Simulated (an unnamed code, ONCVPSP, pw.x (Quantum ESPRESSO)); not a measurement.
From atom to crystal: ONCV potential for gallium

- Element: gallium (Ga)
- Generator: ONCVPSP 4.0.1.1 (patched build)
- Type: optimised norm-conserving Vanderbilt (ONCV)
- Functional: PBEsol
- Relativity: scalar-relativistic
- Frozen core: [Ar]
- Valence charge: 13
- Reference configuration: 3d10 4s2 4p1
- Partial waves: 4s: rc 2.00 bohr, ncon 4, nbas 7, qcut 3.8 1/bohr, 3 projectors, debl 3 Ha; 4p: rc 2.05 bohr, ncon 4, nbas 8, qcut 4.3 1/bohr, 2 projectors, debl 3.7 Ha; 3d: rc 1.40 bohr, ncon 3, nbas 7, qcut 11.9 1/bohr, 2 projectors, debl 3.5 Ha
- Local potential: polynomial inside 0.95 bohr (lpopt 3, dvloc0 1 Ha)
- Core correction: Teter function, fcfact 5.5, rcfact 1.6

Atomic tests: cutoffs needed: 55 Ha and 61 Ha (the cutoffs (Ha) at which the residual kinetic energy of the hardest occupied pseudo-wave falls to 1 and 0.1 mHa per electron); ghost test: no bound ghost flagged; GHOST(+) flagged for s at 156.2 eV, p at 169.0 eV; configuration tests: 1 of 4 tests not solved or not reliable.

Crystal test: bcc Ga in pw.x 7.5, no spin, 14³ k-points, Fermi–Dirac smearing 0.01 Ry, cutoffs 145/580 Ry. The reference is all-electron LAPW (unnamed code) with the same functional, mesh and smearing; V0 and B0 come from Birch–Murnaghan fits to the pressures at five volumes. Errors are pseudo minus all-electron; Δ is the rms difference of the E(V) curves that follow from these fits, minima aligned, over ±6 % about the mean V0. Mesh and smearing are coarse, so the numbers serve the comparison and aren't converged zero-temperature values; the lattice is a test structure that the element need not adopt.

```tsv
V (Å³/atom)	P all-electron (GPa)	P pseudo (GPa)
17.214	2.71	2.71
17.667	0.93	0.94
18.120	-0.58	-0.58
18.573	-1.88	-1.88
19.026	-2.99	-2.99
```

All-electron: a0 = 3.298 Å (V0 = 17.94 Å³/atom), B0 = 59.1 GPa.

Pseudopotential: mean pressure error (GPa): +0.00; a0 (Å): 3.298; a0 error (%): +0.00; B0 error (%): +0.1; Δ (meV/atom): 0.0. Atomic configuration tests: 1 of 4 tests not solved or not reliable.

Problem. At the middle volume, how do free energy and pressure move when the wave cutoff is lowered (ecutrho kept at four times it)?

Solution.

| cutoff (Ry) | shift of F (meV/atom) | shift of P (GPa) |
| --- | --- | --- |
| 65 | +47914.9 | -1441.15 |
| 87 | +5905.8 | -343.52 |
| 116 | +90.4 | -11.38 |

The run at the middle volume (104 k-points, 8 iterations) took about 65 s on one core of a shared host (Neoverse-V2, 96 threads, 742 GiB, load 31).
